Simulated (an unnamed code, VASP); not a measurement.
## One calculation of BiS, two programs

```xyz
2
Lattice="4.0029 0.0000 0.0000 0.0000 4.0029 0.0000 0.0000 0.0000 4.0029" Properties=species:S:1:pos:R:3 pbc="T T T"
Bi    2.0015    2.0015    2.0015
S     0.0000    0.0000    0.0000
```

The cell was built by a generator and needn't be a form met in nature.

Alike in both runs: task relaxation of cell and atoms; functional BLYP; dispersion D3(BJ); k mesh 7 × 7 × 7; occupations fermi-dirac, width 0.05 eV; no spin polarisation.

|  | VASP | unnamed code |
| --- | --- | --- |
| version | VASP 6.6.1 | unnamed code |
| potentials or method | VASP PAW PBE potentials, release 64 (Bi_d, S) | unnamed-code PAW |
| plane-wave cutoff (eV) | 600 | 420 |
| valence electrons in the cell | 21 | 21 |

The unnamed code gave:

```
gap on the k mesh at the Fermi level, each at its own relaxed structure (eV) : none
relaxed volume (Å³/atom)                                                     : 22.84
relaxed cell length with the largest relative difference (Å)                 : 3.575
energy change over the relaxation (meV/atom)                                 : -458
```

Which values does VASP return?

gap on the k mesh at the Fermi level, each at its own relaxed structure (eV): none; relaxed volume (Å³/atom): 22.89; relaxed cell length with the largest relative difference (Å): 3.577; energy change over the relaxation (meV/atom): -452.

A gap of «none» marks a metal or a gap that the smearing closes.

Caveats: the volume moved by over 15 %; spin-orbit coupling is left out, which moves the levels of the heavy elements; pairwise dispersion overbinds metals, which lowers pressure and volume; the PAW data sets were made with another functional, which shifts forces and pressure a little (VASP); the plane-wave basis is chosen anew once the cell has moved, so the energies of steps on either side of that aren't comparable (unnamed code); the PAW data sets come from PBE, with cores solved anew for the run's functional, which leaves a small shift of forces and pressure (unnamed code).

Cost of the runs:

|  | VASP | unnamed code |
| --- | --- | --- |
| wall time | not given | 3.1 s |
| run on | 1 core | 2 threads |
| processor | Intel Xeon 6975P-C (Granite Rapids) | Intel Xeon 6975P-C (Granite Rapids) |
| launch command | `mpirun -np 1 vasp_std > vasp.out` | `dft run input.yaml --threads 2 --pin off --max-ram 5632MiB --backend cpu --events-out ev --progress --plain --runs-dir out` |

Each time is that of a single run on a host shared with other jobs, which can slow it. The unnamed code's time covers its whole relaxation, of 6 steps. The unnamed code was a development build. These times show the scale of the cost.
